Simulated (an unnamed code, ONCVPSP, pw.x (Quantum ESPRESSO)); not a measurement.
**From atom to crystal: ONCV potential for N (Z = 7)**

```json
{
 "Element": "N",
 "Generator": "ONCVPSP 4.0.1.1 (patched build)",
 "Type": "optimised norm-conserving Vanderbilt (ONCV)",
 "Functional": "LDA (Perdew-Wang 92)",
 "Relativity": "scalar-relativistic",
 "Frozen core": "[He]",
 "Valence charge": "5",
 "Reference configuration": "2s2 2p2.75 (charge +0.25)",
 "Partial waves": "2s: rc 1.15 bohr, ncon 3, nbas 7, qcut 7.3 1/bohr, local; 2p: rc 2.10 bohr, ncon 3, nbas 8, qcut 8 1/bohr, 2 projectors, debl 0.9 Ha; d scattering state at 0.17 Ha: rc 1.65 bohr, ncon 4, nbas 7, qcut 5.8 1/bohr, 2 projectors, debl 3.2 Ha",
 "Local potential": "the s channel",
 "Core correction": "Teter function, fcfact 1.75, rcfact 1.4"
}
```

Atomic tests: cutoffs needed: 21 Ha and 27 Ha (the cutoffs (Ha) at which the residual kinetic energy of the hardest occupied pseudo-wave falls to 1 and 0.1 mHa per electron); ghost test: no bound ghost flagged; no localised positive-energy state flagged; largest excitation error: +408 meV (all-electron minus pseudo) for 2s2 2p1, out of 4 test configurations.

Crystal test: fcc N in pw.x 7.5, no spin, 18³ k-points, Fermi–Dirac smearing 0.01 Ry, cutoffs 65/260 Ry. The lattice is a test structure that the element need not adopt, and mesh and smearing are coarse. Spin polarisation is left out.

pw.x input:

```
&control
  calculation='scf', prefix='x', pseudo_dir='./', outdir='./tmp', tstress=.true., disk_io='low'
/
&system
  ibrav=0, nat=1, ntyp=1, ecutwfc=65, ecutrho=260, nbnd=9,
  occupations='smearing', smearing='fd', degauss=0.01
/
&electrons
  conv_thr=1e-09, mixing_beta=0.4, electron_maxstep=70
/
ATOMIC_SPECIES
N 1.0 N.UPF
CELL_PARAMETERS angstrom
  0.00000000 1.52326687 1.52326687
  1.52326687 0.00000000 1.52326687
  1.52326687 1.52326687 0.00000000
ATOMIC_POSITIONS crystal
N 0.0000 0.0000 0.0000
K_POINTS automatic
18 18 18 0 0 0
```

```bash
pw.x < N.scf.in > N.scf.out
```

Task: How does the run end?

Result: It converges; the pressure is -1.19 GPa against -0.19 GPa from all-electron LAPW.  The log shows:

```
Message from routine setup:
     using ibrav=0 with symmetry is DISCOURAGED, use correct ibrav instead
     lattice parameter (alat)  =       4.0709  a.u.
     unit-cell volume          =      47.7040 (a.u.)^3
     number of electrons       =         5.00
     number of Kohn-Sham states=            9
     kinetic-energy cutoff     =      65.0000  Ry
     charge density cutoff     =     260.0000  Ry
     scf convergence threshold =      1.0E-09
     Exchange-correlation= SLA  PW   NOGX NOGC
     number of k points=   195  Fermi-Dirac smearing, width (Ry)=  0.0100
     iteration #  1     ecut=    65.00 Ry     beta= 0.40
     total energy              =     -19.61926510 Ry
     estimated scf accuracy    <       0.01026750 Ry
     iteration #  2     ecut=    65.00 Ry     beta= 0.40
     total energy              =     -19.61865036 Ry
     estimated scf accuracy    <       0.00184669 Ry
     iteration #  3     ecut=    65.00 Ry     beta= 0.40
     total energy              =     -19.61892052 Ry
     estimated scf accuracy    <       0.00000263 Ry
     iteration #  4     ecut=    65.00 Ry     beta= 0.40
     total energy              =     -19.61892115 Ry
     estimated scf accuracy    <       0.00000005 Ry
     iteration #  5     ecut=    65.00 Ry     beta= 0.40
     total energy              =     -19.61892115 Ry
     estimated scf accuracy    <          1.4E-09 Ry
     iteration #  6     ecut=    65.00 Ry     beta= 0.40
     the Fermi energy is     9.2545 ev
!    total energy              =     -19.61892115 Ry
     estimated scf accuracy    <          1.1E-11 Ry
     smearing contrib. (-TS)   =      -0.00291933 Ry
     The total energy is F=E-TS. E is the sum of the following terms:
     one-electron contribution =       3.71482708 Ry
     hartree contribution      =       1.47551382 Ry
     xc contribution           =      -4.89679362 Ry
     ewald contribution        =     -19.90954911 Ry
     convergence has been achieved in   6 iterations
          total   stress  (Ry/bohr**3)                   (kbar)     P=      -11.89
```

Run time: one of the runs behind this, made with ONCVPSP, took 2.9 s on one thread of Arm Neoverse N1. Launch command: `oncvpsp.x < N.dat > N.out`. The machine was shared with other jobs.
